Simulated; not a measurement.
All numbers below come from DFT PBE, scalar-relativistic, plane waves, PAW. Settings: cutoff 420 eV, Γ-centred meshes spaced at most about 0.3 Å⁻¹, and about 0.25 Å⁻¹ or finer for metals (2π included), Gaussian smearing. Cells run with spin keep no moment; the others have no spin polarisation.

These are static total energies at zero pressure.

Two forms of NbAg3Te3 were relaxed alike.

A.

Space group R3m:H (No. 160). a = 8.247 Å, b = 8.247 Å, c = 9.007 Å, α = 90.00°, β = 90.00°, γ = 120.00°
```tsv
atom	site	symmetry	x	y	z
Nb	3a	3m	0.0000	0.0000	0.5879
Ag	9b	.m	0.8780	0.7561	0.3185
Te	9b	.m	0.1903	0.3805	0.5152
```

B.

Space group P4mm (No. 99). a = 5.188 Å, b = 5.188 Å, c = 6.307 Å, α = 90.00°, β = 90.00°, γ = 90.00°
```csv
atom,site,symmetry,x,y,z
Nb,1b,4mm,0.5000,0.5000,0.1087
Ag,2c,2mm.,0.5000,0.0000,0.4020
Ag,1b,4mm,0.5000,0.5000,0.5872
Te,1a,4mm,0.0000,0.0000,0.6083
Te,2c,2mm.,0.5000,0.0000,0.9543
```

Question: Which form is favoured at zero pressure, and by what margin per atom?

Answer: A is lower, by 73 meV/atom. A has space group R3m (No. 160), 25.3 Å³/atom and no gap on its mesh; B has space group P4mm (No. 99), 24.2 Å³/atom and no gap. Counting Te atoms around Ag and Nb (those within 1.25 times the shortest such distance or 1.15 times the sum of covalent radii; a plus sign parts nearer from farther groups; the shortest distance is added where it is long for a bond; a slash parts the counts of unlike sites), A has Nb 3+3, Ag 4 and B has Nb 4, Ag 3+1/8 from 3.5 Å. The lower one is the more open, so pressure narrows the difference. Even the lower one lies +0.07 eV/atom against the reference forms of the elements (uncorrected), so neither is stable at this level. In A, Nb is surrounded by 3 Te at 2.80 Å, 3 Ag at 2.99 Å and 3 Te at 3.11 Å; Ag has 4 Te at 2.94–2.97 Å, 1 Nb at 2.99 Å and 2 Ag at 3.02 Å; Te is surrounded by 1 Nb at 2.80 Å, 4 Ag at 2.94–2.97 Å and 1 Nb at 3.11 Å. In B, Nb is surrounded by 4 Te at 2.77 Å and 6 Ag at 3.02–3.29 Å; around Ag on a site of symmetry 2mm lie 3 Te at 2.82–2.90 Å, 2 Ag at 2.84 Å, 2 Nb at 3.19 Å, 1 Te at 3.48 Å and 4 Ag at 3.67 Å; Te on a site of symmetry 4mm is surrounded by 4 Ag at 2.90 Å, 4 Te at 3.39 Å and 4 Ag at 3.67 Å; 2 more sites not described. Both come from invented guesses.

Spin–orbit coupling, which can matter for Te, is left out. Cells relaxed within their symmetry can be saddle points.
